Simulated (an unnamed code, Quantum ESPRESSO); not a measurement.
# Ag(111), 4 layers, one monolayer of S on fcc sites: capacitance across a vacuum gap, part 4 of 5

How does the Fermi level of Ag(111), 4 layers, one monolayer of S on fcc sites move as charge is added against a counter-electrode?

Quantum ESPRESSO 7.5; plane-wave DFT, PBE, GBRV ultrasoft pseudopotentials; geometry by the unnamed code with PAW datasets.

So far. Step 8 (Ground state: charge 0.0435 e): The electrode's potential over the Fermi level goes from 8.223 to 10.814 eV, the far face's from 4.448 to 4.453 eV. Step 8 (Ground state: charge 0.0435 e): Gauss's law asks for a slope of 180.95 q/A = 1.087 eV/Å in the gap; the run gives 1.085.

### 10. Ground state: constant Fermi level -4.0 eV

GC-SCF turns the question round: the Fermi level is set (gcscf_mu, against the electrode) and the charge is found.

mu0.in reads:

```
&control
  prefix = 'mu0'
  outdir = './out'
  pseudo_dir = './pseudo'
  calculation = 'scf'
  tprnfor = .true.
/
&system
  ibrav = 0
  nat = 5
  ntyp = 2
  ecutwfc = 40
  ecutrho = 200
  occupations = 'smearing'
  smearing = 'mv'
  degauss = 0.02
  assume_isolated = 'esm'
  esm_bc = 'bc3'
  lgcscf = .true.
  gcscf_mu = -4.0
  gcscf_conv_thr = 0.001
/
&electrons
  conv_thr = 1e-09
  mixing_beta = 0.2
  electron_maxstep = 160
  mixing_mode = 'TF'
  diagonalization = 'rmm-davidson'
  diago_rmm_conv = .false.
  diago_full_acc = .true.
/
ATOMIC_SPECIES
  Ag  107.8682  ag_pbe_v1.4.uspp.F.UPF
  S   32.0600  s_pbe_v1.4.uspp.F.UPF
CELL_PARAMETERS angstrom
  2.89206673507891 0.00000000002887 0.00000000000000
  1.44603336751446 2.50460326203269 0.00000000000000
  0.00000000000000 0.00000000000000 25.08408780300000
ATOMIC_POSITIONS crystal
  Ag  -0.000000000000 -0.000000000000 -0.103868580751
  Ag  0.333333333333 0.333333333333 -0.009730710551
  Ag  0.666666666667 0.666666666667 0.086340032465
  Ag  -0.000000000000 -0.000000000000 0.182256196770
  S   0.333333333333 0.333333333333 0.268889530785
K_POINTS automatic
  12 12 1 0 0 0
```

Launch:

```console
$ OMP_NUM_THREADS=1 mpirun -n 4 pw.x -nk 4 -in mu0.in > mu0.out
```

The log of the run:

```text
[banner, memory and clock lines left out]
Program PWSCF v.7.5 starts

          URL

     Message from routine iosys:
     eigenvalues have to be converged: diago_rmm_conv=.TRUE.
     Message from routine setup:
     using ibrav=0 with symmetry is DISCOURAGED, use correct ibrav instead

     G-vector sticks info

     bravais-lattice index     =            0
     lattice parameter (alat)  =       5.4652  a.u.
     unit-cell volume          =    1226.1459 (a.u.)^3
     number of atoms/cell      =            5
     number of atomic types    =            2
     number of electrons       =        82.00
     number of Kohn-Sham states=           49
     kinetic-energy cutoff     =      40.0000  Ry
     charge density cutoff     =     200.0000  Ry
     scf convergence threshold =      1.0E-09
     mixing beta               =       0.2000
     number of iterations used =            8  TF        mixing
     Exchange-correlation=  SLA  PW   PBX  PBC
                           (   1   4   3   4   0   0   0)

     Effective Screening Medium Method
     Boundary Conditions: Vacuum-Slab-Metal
     total charge in unit cell        =   0.0000
     grid points for fit at edges     =        4

     >>>>> Grand-Canonical SCF is activated <<<<<
     Initial Total Charge  =     0.000000 e
     Target Fermi Energy   =    -4.000000 eV
     Thr. of Fermi Energy  =     0.001000 eV
     Wave-shift of Kerker  =     0.400000 bohr^-1
     Wave-shift of Hartree =     1.500000 bohr^-1
     Mixing Rate of Fermi  =     0.050000

     celldm(1)=   5.465214  celldm(2)=   0.000000  celldm(3)=   0.000000
     celldm(4)=   0.000000  celldm(5)=   0.000000  celldm(6)=   0.000000

     crystal axes: (cart. coord. in units of alat)
               a(1) = (   1.000000   0.000000   0.000000 )
               a(2) = (   0.500000   0.866025   0.000000 )
               a(3) = (   0.000000   0.000000   8.673413 )

     reciprocal axes: (cart. coord. in units 2 pi/alat)
               b(1) = (  1.000000 -0.577350  0.000000 )
               b(2) = ( -0.000000  1.154701  0.000000 )
               b(3) = (  0.000000  0.000000  0.115295 )

     PseudoPot. # 1 for Ag read from file:
     ./pseudo/ag_pbe_v1.4.uspp.F.UPF
     Pseudo is Ultrasoft + core correction, Zval = 19.0
     Generated by new atomic code, or converted to UPF format
     Using radial grid of  887 points,  6 beta functions with:
                l(1) =   0
                l(2) =   0
                l(3) =   1
                l(4) =   1
                l(5) =   2
                l(6) =   2
     Q(r) pseudized with  6 coefficients,  rinner =    1.300   1.300   1.300
                                                       1.300   1.300

     PseudoPot. # 2 for S  read from file:
     ./pseudo/s_pbe_v1.4.uspp.F.UPF
     Pseudo is Ultrasoft + core correction, Zval =  6.0
[...]
4        Ag     tau(   4) = (   0.0000000   0.0000000   1.5807832  )
         5        S      tau(   5) = (   0.5000000   0.2886751   2.3321898  )

     number of k points=    19  Marzari-Vanderbilt smearing, width (Ry)=  0.0200
                       cart. coord. in units 2pi/alat
        k(    1) = (   0.0000000   0.0000000   0.0000000), wk =   0.0138889
        k(    2) = (  -0.0000000   0.0962250   0.0000000), wk =   0.0833333
        k(    3) = (  -0.0000000   0.1924501   0.0000000), wk =   0.0833333
        k(    4) = (  -0.0000000   0.2886751   0.0000000), wk =   0.0833333
        k(    5) = (  -0.0000000   0.3849002   0.0000000), wk =   0.0833333
        k(    6) = (  -0.0000000   0.4811252   0.0000000), wk =   0.0833333
        k(    7) = (   0.0000000  -0.5773503   0.0000000), wk =   0.0416667
        k(    8) = (   0.0833333   0.1443376   0.0000000), wk =   0.0833333
        k(    9) = (   0.0833333   0.2405626   0.0000000), wk =   0.1666667
        k(   10) = (   0.0833333   0.3367877   0.0000000), wk =   0.1666667
        k(   11) = (   0.0833333   0.4330127   0.0000000), wk =   0.1666667
        k(   12) = (   0.0833333  -0.6254628   0.0000000), wk =   0.1666667
        k(   13) = (   0.1666667   0.2886751   0.0000000), wk =   0.0833333
        k(   14) = (   0.1666667   0.3849002   0.0000000), wk =   0.1666667
        k(   15) = (   0.1666667  -0.6735753   0.0000000), wk =   0.1666667
        k(   16) = (   0.1666667  -0.5773503   0.0000000), wk =   0.0833333
        k(   17) = (   0.2500000  -0.7216878   0.0000000), wk =   0.0833333
        k(   18) = (   0.2500000  -0.6254628   0.0000000), wk =   0.1666667
        k(   19) = (   0.3333333  -0.5773503   0.0000000), wk =   0.0277778

     Dense  grid:    58797 G-vectors     FFT dimensions: (  25,  25, 216)

     Smooth grid:    41495 G-vectors     FFT dimensions: (  24,  24, 192)

     Initial potential from superposition of free atoms

     starting charge      79.9998, renormalised to      82.0000

     negative rho (up, down):  2.325E-03 0.000E+00
     Starting wfcs are   56 randomized atomic wfcs

     Self-consistent Calculation

     iteration #  1     ecut=    40.00 Ry     beta= 0.20
     Davidson diagonalization with overlap
     ethr =  1.00E-05,  avg # of iterations =104.1

     negative rho (up, down):  1.696E-02 0.000E+00

     total energy              =   -1145.40783565 Ry
     estimated scf accuracy    <      14.32773335 Ry

     total charge of GC-SCF    =      -0.04358415 e
     the Fermi energy          =     -12.61996011 eV
                        (error :       8.61996011 eV)

     iteration #  2     ecut=    40.00 Ry     beta= 0.20
     Davidson diagonalization with overlap
     ethr =  1.00E-05,  avg # of iterations =150.4

     negative rho (up, down):  2.066E-02 0.000E+00

     total energy              =   -1196.01796081 Ry
     estimated scf accuracy    <      34.84089353 Ry

     total charge of GC-SCF    =      -0.02995005 e
     the Fermi energy          =      15.99676720 eV
                        (error :      19.99676720 eV)

     iteration #  3     ecut=    40.00 Ry     beta= 0.20
     RMM-DIIS diagonalization
     c_bands: 12 eigenvalues not converged
[MPI's abort notice left out]

"abort". This may have caused other processes in the application to be
terminated by signals sent by prterun (as reported here).
```

Hardware: 4 MPI ranks of Arm Neoverse V2, shared host.

The run ended with an error.

### 11. Ground state: constant Fermi level -5.0 eV

mu1.in, as its differences from the input of step 10:

```diff
@@ -1,3 +1,3 @@
 &control
-  prefix = 'mu0'
+  prefix = 'mu1'
   outdir = './out'
@@ -19,3 +19,3 @@
   lgcscf = .true.
-  gcscf_mu = -4.0
+  gcscf_mu = -5.0
   gcscf_conv_thr = 0.001
```

Launch:

```console
$ OMP_NUM_THREADS=1 mpirun -n 4 pw.x -nk 4 -in mu1.in > mu1.out
```

The log of the run:

```text
[banner, memory and clock lines left out]
Program PWSCF v.7.5 starts

          URL

     Message from routine iosys:
     eigenvalues have to be converged: diago_rmm_conv=.TRUE.
     Message from routine setup:
     using ibrav=0 with symmetry is DISCOURAGED, use correct ibrav instead

     G-vector sticks info

     bravais-lattice index     =            0
     lattice parameter (alat)  =       5.4652  a.u.
     unit-cell volume          =    1226.1459 (a.u.)^3
     number of atoms/cell      =            5
     number of atomic types    =            2
     number of electrons       =        82.00
     number of Kohn-Sham states=           49
     kinetic-energy cutoff     =      40.0000  Ry
     charge density cutoff     =     200.0000  Ry
     scf convergence threshold =      1.0E-09
     mixing beta               =       0.2000
     number of iterations used =            8  TF        mixing
     Exchange-correlation=  SLA  PW   PBX  PBC
                           (   1   4   3   4   0   0   0)

     Effective Screening Medium Method
     Boundary Conditions: Vacuum-Slab-Metal
     total charge in unit cell        =   0.0000
     grid points for fit at edges     =        4

     >>>>> Grand-Canonical SCF is activated <<<<<
     Initial Total Charge  =     0.000000 e
     Target Fermi Energy   =    -5.000000 eV
     Thr. of Fermi Energy  =     0.001000 eV
     Wave-shift of Kerker  =     0.400000 bohr^-1
     Wave-shift of Hartree =     1.500000 bohr^-1
     Mixing Rate of Fermi  =     0.050000

     celldm(1)=   5.465214  celldm(2)=   0.000000  celldm(3)=   0.000000
     celldm(4)=   0.000000  celldm(5)=   0.000000  celldm(6)=   0.000000

     crystal axes: (cart. coord. in units of alat)
               a(1) = (   1.000000   0.000000   0.000000 )
               a(2) = (   0.500000   0.866025   0.000000 )
               a(3) = (   0.000000   0.000000   8.673413 )

     reciprocal axes: (cart. coord. in units 2 pi/alat)
               b(1) = (  1.000000 -0.577350  0.000000 )
               b(2) = ( -0.000000  1.154701  0.000000 )
               b(3) = (  0.000000  0.000000  0.115295 )

     PseudoPot. # 1 for Ag read from file:
     ./pseudo/ag_pbe_v1.4.uspp.F.UPF
     Pseudo is Ultrasoft + core correction, Zval = 19.0
     Generated by new atomic code, or converted to UPF format
     Using radial grid of  887 points,  6 beta functions with:
                l(1) =   0
                l(2) =   0
                l(3) =   1
                l(4) =   1
                l(5) =   2
                l(6) =   2
     Q(r) pseudized with  6 coefficients,  rinner =    1.300   1.300   1.300
                                                       1.300   1.300

     PseudoPot. # 2 for S  read from file:
     ./pseudo/s_pbe_v1.4.uspp.F.UPF
     Pseudo is Ultrasoft + core correction, Zval =  6.0
[...]
5        S      tau(   5) = (   0.5000000   0.2886751   2.3321898  )

     number of k points=    19  Marzari-Vanderbilt smearing, width (Ry)=  0.0200
                       cart. coord. in units 2pi/alat
        k(    1) = (   0.0000000   0.0000000   0.0000000), wk =   0.0138889
        k(    2) = (  -0.0000000   0.0962250   0.0000000), wk =   0.0833333
        k(    3) = (  -0.0000000   0.1924501   0.0000000), wk =   0.0833333
        k(    4) = (  -0.0000000   0.2886751   0.0000000), wk =   0.0833333
        k(    5) = (  -0.0000000   0.3849002   0.0000000), wk =   0.0833333
        k(    6) = (  -0.0000000   0.4811252   0.0000000), wk =   0.0833333
        k(    7) = (   0.0000000  -0.5773503   0.0000000), wk =   0.0416667
        k(    8) = (   0.0833333   0.1443376   0.0000000), wk =   0.0833333
        k(    9) = (   0.0833333   0.2405626   0.0000000), wk =   0.1666667
        k(   10) = (   0.0833333   0.3367877   0.0000000), wk =   0.1666667
        k(   11) = (   0.0833333   0.4330127   0.0000000), wk =   0.1666667
        k(   12) = (   0.0833333  -0.6254628   0.0000000), wk =   0.1666667
        k(   13) = (   0.1666667   0.2886751   0.0000000), wk =   0.0833333
        k(   14) = (   0.1666667   0.3849002   0.0000000), wk =   0.1666667
        k(   15) = (   0.1666667  -0.6735753   0.0000000), wk =   0.1666667
        k(   16) = (   0.1666667  -0.5773503   0.0000000), wk =   0.0833333
        k(   17) = (   0.2500000  -0.7216878   0.0000000), wk =   0.0833333
        k(   18) = (   0.2500000  -0.6254628   0.0000000), wk =   0.1666667
        k(   19) = (   0.3333333  -0.5773503   0.0000000), wk =   0.0277778

     Dense  grid:    58797 G-vectors     FFT dimensions: (  25,  25, 216)

     Smooth grid:    41495 G-vectors     FFT dimensions: (  24,  24, 192)

     Initial potential from superposition of free atoms

     starting charge      79.9998, renormalised to      82.0000

     negative rho (up, down):  2.325E-03 0.000E+00
     Starting wfcs are   56 randomized atomic wfcs

     Self-consistent Calculation

     iteration #  1     ecut=    40.00 Ry     beta= 0.20
     Davidson diagonalization with overlap
     ethr =  1.00E-05,  avg # of iterations =104.1

     negative rho (up, down):  1.683E-02 0.000E+00

     total energy              =   -1146.47661575 Ry
     estimated scf accuracy    <      14.50615410 Ry

     total charge of GC-SCF    =      -0.03854822 e
     the Fermi energy          =     -12.66996011 eV
                        (error :       7.66996011 eV)

     iteration #  2     ecut=    40.00 Ry     beta= 0.20
     Davidson diagonalization with overlap
     ethr =  1.00E-05,  avg # of iterations =150.0

     negative rho (up, down):  2.018E-02 0.000E+00

     total energy              =   -1195.64891326 Ry
     estimated scf accuracy    <      34.64219605 Ry

     total charge of GC-SCF    =      -0.02523024 e
     the Fermi energy          =      15.24694741 eV
                        (error :      20.24694741 eV)

     iteration #  3     ecut=    40.00 Ry     beta= 0.20
     RMM-DIIS diagonalization

 %%%%%%%%%%%%%%%%%%%%%%%%%%%%%%%%%%%%%%%%%%%%%%%%%%%%%%%%%%%%%%%%%%%%%%%%%%%%%%
     Error in routine c_bands (1):
     too many bands are not converged
 %%%%%%%%%%%%%%%%%%%%%%%%%%%%%%%%%%%%%%%%%%%%%%%%%%%%%%%%%%%%%%%%%%%%%%%%%%%%%%

     stopping ...
[the rest left out]
```

The program stopped the run after its cycles had begun.

The message: “c_bands (1): too many bands are not converged”. The eigensolver gave up; a looser start, smaller mixing or the cg solver usually get past it.

(Continued in part 5 of 5.)

[Logs are printed without paths, hosts, clocks, repeated set-up lines and the standing remarks that a program may print on its own settings, such as how far it seeks lower states.]

[Hosts, paths, dates, database ids (printed as entryN), source tags and the programs' standing remarks are cut or masked in the printed files.]

[Maps of the electrostatic potential energy from the unnamed code leave out the sawtooth potential of an applied field or a dipole correction, so their vacuum need not be flat; planar profiles and work functions include it.]
